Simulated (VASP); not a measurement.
# Pr (Pm-3m) in VASP: density of states with PBE

Aim: the density of states of Pr with PBE.

Everything below comes from runs of VASP 6.6.1. Logs are shortened: lines on timing, memory, paths and dates and some standing lists are left out, and cuts for length are marked.

## Step 1: The crystal as given

The structure is cubic, space group Pm-3m (No. 221). Conventional cell: a = 2.723 Å, b = 2.723 Å, c = 2.723 Å, α = 90.00°, β = 90.00°, γ = 90.00°. Around Pr (site symmetry m-3m) lie 6 Pr at 2.72 Å.

This isn't the form of Pr at room conditions, which is double hcp.

## Step 2: Density of states, PBE, collinear spin, typed start

POSCAR reads:

```
Pr
1.0
    2.7232654703      0.0000000000      0.0000000000
    0.0000000000      2.7232654703      0.0000000000
    0.0000000000      0.0000000000      2.7232654703
Pr
1
Direct
    0.0000000000      0.0000000000      0.0000000000
```

INCAR.step1 reads:

```
PREC = Accurate
ENCUT = 520
EDIFF = 1E-6
ISMEAR = -1
SIGMA = 0.05
LREAL = F
LASPH = T
NELM = 150
ALGO = Fast
ISIF = 2
LWAVE = F
LCHARG = T
ISPIN = 2
MAGMOM = 2
LMAXMIX = 6
GGA = PE
NBANDS = 16
```

KPOINTS.step1 reads:

```
Automatic mesh
0
Gamma
  10 10 10
```

INCAR.step2 reads:

```
PREC = Accurate
ENCUT = 520
EDIFF = 1E-6
ISMEAR = -5
SIGMA = 0.05
LREAL = F
LASPH = T
NELM = 150
ALGO = Fast
ISIF = 2
LWAVE = F
LCHARG = F
ISPIN = 2
MAGMOM = 2
LORBIT = 11
LMAXMIX = 6
GGA = PE
NEDOS = 1001
ICHARG = 11
```

KPOINTS.step2 reads:

```
Automatic mesh
0
Gamma
  15 15 15
```

Potentials or basis: VASP PAW PBE potentials, release 64 (Pr).

On the command line:

```bash
cat potpaw_PBE.64/Pr/POTCAR > POTCAR
cp INCAR.step1 INCAR
cp KPOINTS.step1 KPOINTS
mpirun -np 1 vasp_std > vasp.out
cp INCAR.step2 INCAR
cp KPOINTS.step2 KPOINTS
mpirun -np 1 vasp_std > vasp.out
```

OUTCAR:

```text
PREC = Accurate
   ENCUT = 520
   EDIFF = 1E-6
   ISMEAR = -5
   LREAL = F
   LASPH = T
   NELM = 150
   ISIF = 2
   ISPIN = 2
   LORBIT = 11
   GGA = PE
   ICHARG = 11

 ion  position               nearest neighbor table
   1  0.000  0.000  0.000-

  LATTYP: Found a simple cubic cell.
 ALAT       =     2.7232654703

  Lattice vectors:

 A1 = (   2.7232654703,   0.0000000000,   0.0000000000)
 A2 = (   0.0000000000,   2.7232654703,   0.0000000000)
 A3 = (   0.0000000000,   0.0000000000,   2.7232654703)

Analysis of symmetry for initial positions (statically):
=====================================================================
 Subroutine PRICEL returns:
 Original cell was already a primitive cell.

 Routine SETGRP: Setting up the symmetry group for a
 simple cubic supercell.

 Subroutine GETGRP returns: Found 48 space group operations
 (whereof 48 operations were pure point group operations)
 out of a pool of 48 trial point group operations.

The static configuration has the point symmetry O_h .

Analysis of symmetry for dynamics (positions and initial velocities):
=====================================================================
 Subroutine PRICEL returns:
 Original cell was already a primitive cell.

 Routine SETGRP: Setting up the symmetry group for a
 simple cubic supercell.

 Subroutine GETGRP returns: Found 48 space group operations
 (whereof 48 operations were pure point group operations)
 out of a pool of 48 trial point group operations.

The dynamic configuration has the point symmetry O_h .

Analysis of structural, dynamic, and magnetic symmetry:
=====================================================================
 Subroutine PRICEL returns:
 Original cell was already a primitive cell.

 Routine SETGRP: Setting up the symmetry group for a
 simple cubic supercell.

 Subroutine GETGRP returns: Found 48 space group operations
 (whereof 48 operations were pure point group operations)
 out of a pool of 48 trial point group operations.

The overall configuration has the point symmetry O_h .

 Subroutine INISYM returns: Found 48 space group operations
 (whereof 48 operations are pure point group operations),
 and found     1 'primitive' translations

----------------------------------------------------------------------------------------

                                     Primitive cell

  volume of cell :      20.1962

  direct lattice vectors                    reciprocal lattice vectors
[... 123 lines left out ...]
 maximum number of plane-waves:       554

 number of electron      13.0000001 magnetization       0.1823175

 Free energy of the ion-electron system (eV)
  ---------------------------------------------------
  ext. energy  EPLUGINS =         0.00000000
  ---------------------------------------------------
  free energy    TOTEN  =        -5.27405256 eV

  energy without entropy =       -5.27405256  energy(sigma->0) =       -5.27405256

 E-fermi :  10.9152     XC(G=0): -12.5685

 val. band max:       10.9550647375   @ k =   0.2000   0.2000   0.2000
 cond. band min:      10.9078457189   @ k =   0.4667   0.4000   0.4000
 fundamental gap:     -0.0472190187
 Fermi energy:        10.9152036077

 spin component 1

 k-point     1 :       0.0000    0.0000    0.0000
  band No.  band energies     occupation
      1     -25.9309      1.00000
      2      -4.5239      1.00000
      3      -4.5239      1.00000
      4      -4.5239      1.00000
      5       8.9038      1.00000
      6       8.9038      1.00000
      7       9.0599      1.00000
      8      11.3754      0.00000
      9      11.3755      0.00000
     10      11.3759      0.00000
     11      12.0309      0.00000
[... 310 lines left out ...]
  band No.  band energies     occupation
      1     -24.8668      1.00000
      2      -8.6929      1.00000
      3      -6.2332      1.00000
      4      -3.7582      1.00000
      5       9.7496      1.00000
      6      10.1938      1.00000
      7      10.9906     -0.04418
      8      11.5991      0.00000
      9      11.7785      0.00000
     10      11.8988      0.00000
     11      12.2885      0.00000

 [... further k-points ...]

 spin component 2

 k-point     1 :       0.0000    0.0000    0.0000
  band No.  band energies     occupation
      1     -25.8501      1.00000
      2      -4.4565      1.00000
      3      -4.4565      1.00000
      4      -4.4565      1.00000
      5       8.9704      1.00000
      6       8.9704      1.00000
      7       9.0800      1.00000
      8      11.4895      0.00000
      9      11.4896      0.00000
     10      11.4904      0.00000
     11      12.1530      0.00000
[... 310 lines left out ...]
  band No.  band energies     occupation
      1     -24.7838      1.00000
      2      -8.6290      1.00000
      3      -6.1657      1.00000
      4      -3.6880      1.00000
      5       9.8101      1.00000
      6      10.2770      1.00000
      7      11.1005      0.00000
      8      11.7096      0.00000
      9      11.8940      0.00000
     10      12.0104      0.00000
     11      12.4075      0.00000

 [... further k-points ...]

------------------------ aborting loop because EDIFF is reached ----------------------------------------

  FORCE on cell =-STRESS in cart. coord.  units (eV):
  Direction    XX          YY          ZZ          XY          YZ          ZX
  --------------------------------------------------------------------------------------
  -------------------------------------------------------------------------------------
  Total        0.0322147      0.0322147      0.0322147     -0.0000000     -0.0000000      0.0000000
  in kB        2.5556102      2.5556102      2.5556102     -0.0000000     -0.0000000      0.0000000
  external PRESSURE =       2.5556102 kB  Pullay stress =       0.0000000 kB

 VOLUME and BASIS-vectors are now :
 -----------------------------------------------------------------------------
  energy-cutoff  :      520.00
  volume of cell :       20.20
      direct lattice vectors                 reciprocal lattice vectors
     2.723265470  0.000000000  0.000000000     0.367206213  0.000000000  0.000000000
     0.000000000  2.723265470  0.000000000     0.000000000  0.367206213  0.000000000
     0.000000000  0.000000000  2.723265470     0.000000000  0.000000000  0.367206213

 POSITION                                       TOTAL-FORCE (eV/Angst)
 -----------------------------------------------------------------------------------
      0.00000      0.00000      0.00000         0.000000      0.000000      0.000000
 -----------------------------------------------------------------------------------
    total drift:                                0.000000      0.000000      0.000000

  FREE ENERGIE OF THE ION-ELECTRON SYSTEM (eV)
  ---------------------------------------------------
  free  energy   TOTEN  =        -5.2740525623 eV

  energy  without entropy=       -5.2740525623  energy(sigma->0) =       -5.27405256

 total charge

# of ion       s       p       d       f       tot
--------------------------------------------------
    1        1.928   5.209   1.155   2.262  10.554

 magnetization (x)

# of ion       s       p       d       f       tot
--------------------------------------------------
    1       -0.001  -0.004   0.012   0.150   0.157
```

It took 93 s on 1 thread of Intel Xeon 6975P-C (Granite Rapids), shared host; peak memory 0.17 GiB.

Results:

| Item | Value |
| --- | --- |
| Net moment | 0.18 μB per cell |
| Site moments | Pr +0.16 μB |
| Valence electrons inside the program's atomic spheres | Pr 10.55 |

States per cell in windows of 0.5 eV (zero at the Fermi level; states under -8 eV left out):
| from (eV) | up | down | Pr1_f_up | Pr1_f_down | Pr1_d_down | Pr1_d_up | Pr1_p_down | Pr1_p_up |
| --- | --- | --- | --- | --- | --- | --- | --- | --- |
| -8.0 | 0.00 | 0.00 | 0.00 | 0.00 | 0.00 | 0.00 | 0.00 | 0.00 |
| -7.5 | 0.00 | 0.00 | 0.00 | 0.00 | 0.00 | 0.00 | 0.00 | 0.00 |
| -7.0 | 0.00 | 0.00 | 0.00 | 0.00 | 0.00 | 0.00 | 0.00 | 0.00 |
| -6.5 | 0.00 | 0.00 | 0.00 | 0.00 | 0.00 | 0.00 | 0.00 | 0.00 |
| -6.0 | 0.00 | 0.00 | 0.00 | 0.00 | 0.00 | 0.00 | 0.00 | 0.00 |
| -5.5 | 0.00 | 0.00 | 0.00 | 0.00 | 0.00 | 0.00 | 0.00 | 0.00 |
| -5.0 | 0.01 | 0.01 | 0.00 | 0.00 | 0.00 | 0.00 | 0.00 | 0.00 |
| -4.5 | 0.04 | 0.04 | 0.00 | 0.00 | 0.02 | 0.02 | 0.00 | 0.00 |
| -4.0 | 0.06 | 0.06 | 0.00 | 0.00 | 0.02 | 0.02 | 0.00 | 0.00 |
| -3.5 | 0.10 | 0.09 | 0.01 | 0.01 | 0.03 | 0.03 | 0.00 | 0.00 |
| -3.0 | 0.15 | 0.14 | 0.02 | 0.02 | 0.05 | 0.05 | 0.00 | 0.00 |
| -2.5 | 0.13 | 0.13 | 0.02 | 0.02 | 0.04 | 0.04 | 0.00 | 0.00 |
| -2.0 | 0.18 | 0.17 | 0.04 | 0.03 | 0.06 | 0.06 | 0.00 | 0.00 |
| -1.5 | 0.36 | 0.32 | 0.11 | 0.09 | 0.10 | 0.11 | 0.01 | 0.01 |
| -1.0 | 0.66 | 0.54 | 0.35 | 0.25 | 0.11 | 0.12 | 0.01 | 0.01 |
| -0.5 | 0.91 | 0.93 | 0.66 | 0.64 | 0.11 | 0.09 | 0.01 | 0.01 |
| 0.0 | 0.84 | 0.73 | 0.70 | 0.57 | 0.07 | 0.06 | 0.00 | 0.00 |
| 0.5 | 2.06 | 1.79 | 1.88 | 1.62 | 0.05 | 0.05 | 0.01 | 0.01 |
| 1.0 | 1.66 | 2.12 | 1.51 | 1.94 | 0.06 | 0.05 | 0.01 | 0.01 |
| 1.5 | 0.01 | 0.05 | 0.01 | 0.04 | 0.00 | 0.00 | 0.00 | 0.00 |
| 2.0 | 0.00 | 0.00 | 0.00 | 0.00 | 0.00 | 0.00 | 0.00 | 0.00 |
| 2.5 | 0.00 | 0.00 | 0.00 | 0.00 | 0.00 | 0.00 | 0.00 | 0.00 |

Caveat: the magnetic or orbital state may not be the lowest; spin-orbit coupling is left out, which moves the levels of the heavy elements; tetrahedron occupations give inexact forces and stress in metals. The state reached can hang on the start; a lower one may exist.
